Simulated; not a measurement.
BeZn3Te4, before and after

This trial cell of BeZn3Te4 was written down by chemical analogy (Pmn2_1, No. 31). Its size is a guess.

start.cif

```cif
data_structure
_symmetry_space_group_name_H-M 'P 1'
_symmetry_Int_Tables_number 1
_cell_length_a 8.4100
_cell_length_b 7.2900
_cell_length_c 6.8700
_cell_angle_alpha 90.000
_cell_angle_beta 90.000
_cell_angle_gamma 90.000
_cell_volume 421.19
loop_
_atom_site_label
_atom_site_type_symbol
_atom_site_fract_x
_atom_site_fract_y
_atom_site_fract_z
_atom_site_occupancy
Be1 Be 0.50000 0.16670 0.50000 1
Be2 Be 0.00000 0.83330 0.00000 1
Zn1 Zn 0.00000 0.16670 0.50000 1
Zn2 Zn 0.75000 0.33330 0.00000 1
Zn3 Zn 0.25000 0.33330 0.00000 1
Zn4 Zn 0.50000 0.83330 0.00000 1
Zn5 Zn 0.25000 0.66670 0.50000 1
Zn6 Zn 0.75000 0.66670 0.50000 1
Te1 Te 0.25000 0.33330 0.37500 1
Te2 Te 0.75000 0.33330 0.37500 1
Te3 Te 0.00000 0.16670 0.87500 1
Te4 Te 0.50000 0.16670 0.87500 1
Te5 Te 0.75000 0.66670 0.87500 1
Te6 Te 0.25000 0.66670 0.87500 1
Te7 Te 0.00000 0.83330 0.37500 1
Te8 Te 0.50000 0.83330 0.37500 1
```

Method: DFT PBE, scalar-relativistic, plane waves, PAW. Cutoff 420 eV, Gaussian smearing, Γ-centred meshes. Cell and atoms relax first on a coarse mesh, the cell is then made exact in the group found at 0.06 to 0.08 Å, and last on a converged mesh; the steps can't lower the symmetry of their start. No spin polarisation.

end.cif

```cif
data_structure
_symmetry_space_group_name_H-M 'P 1'
_symmetry_Int_Tables_number 1
_cell_length_a 8.5268
_cell_length_b 7.3824
_cell_length_c 7.0237
_cell_angle_alpha 90.000
_cell_angle_beta 90.000
_cell_angle_gamma 90.000
_cell_volume 442.13
loop_
_atom_site_label
_atom_site_type_symbol
_atom_site_fract_x
_atom_site_fract_y
_atom_site_fract_z
_atom_site_occupancy
Be1 Be 0.50000 0.16908 0.49923 1
Be2 Be 0.00000 0.83092 0.99923 1
Zn1 Zn 0.00000 0.15983 0.50035 1
Zn2 Zn 0.75108 0.33070 0.00175 1
Zn3 Zn 0.24892 0.33070 0.00175 1
Zn4 Zn 0.50000 0.84017 0.00035 1
Zn5 Zn 0.25108 0.66930 0.50175 1
Zn6 Zn 0.74892 0.66930 0.50175 1
Te1 Te 0.26319 0.32583 0.38215 1
Te2 Te 0.73681 0.32583 0.38215 1
Te3 Te 0.00000 0.14483 0.88143 1
Te4 Te 0.50000 0.17231 0.85120 1
Te5 Te 0.76319 0.67417 0.88215 1
Te6 Te 0.23681 0.67417 0.88215 1
Te7 Te 0.00000 0.82769 0.35120 1
Te8 Te 0.50000 0.85517 0.38143 1
```

The symmetry stays Pmn2_1 (No. 31). The volume per atom grows by 5.0 %, from 26.3 to 27.6 Å³. The shortest distance goes from 2.58 Å (Be–Te and Zn–Te) to 2.46 Å (Be–Te).

- Volume per atom: 27.63 Å³
- Density: 5.37 g/cm³
- Energy over the elements: −0.429 eV/atom
- Gap on the 4×4×4 mesh of the 16-atom cell: 1.61 eV

Formation energies are uncorrected and refer to the elements' standard structures at the same level. A negative formation energy is needed for stability but isn't enough: competing phases decide.

The last run used Gaussian smearing of 0.02 eV. Spin–orbit coupling, which can matter for Te, is left out. Kohn–Sham gaps at this level usually fall short of measured ones. The missing spin–orbit coupling can work the other way here. The reference form of Te is held partly by dispersion forces, which this level lacks. A later test with randomly moved atoms came back to the same energy, though modes that don't fit the test's cell weren't probed.

Of two of the runs behind this (PBE cell relaxation; inputs of 16 atoms), the shorter needed 2.1 min of wall time and the longer 8.7 min, on one thread of Intel Xeon 6975P-C (Granite Rapids). Launch command: `dft run input.yaml --threads 1 --pin off --max-ram 2560MiB --backend cpu --events-out ev --progress --plain --runs-dir out`. The hosts were shared, so the times are rough. The program was a development build.
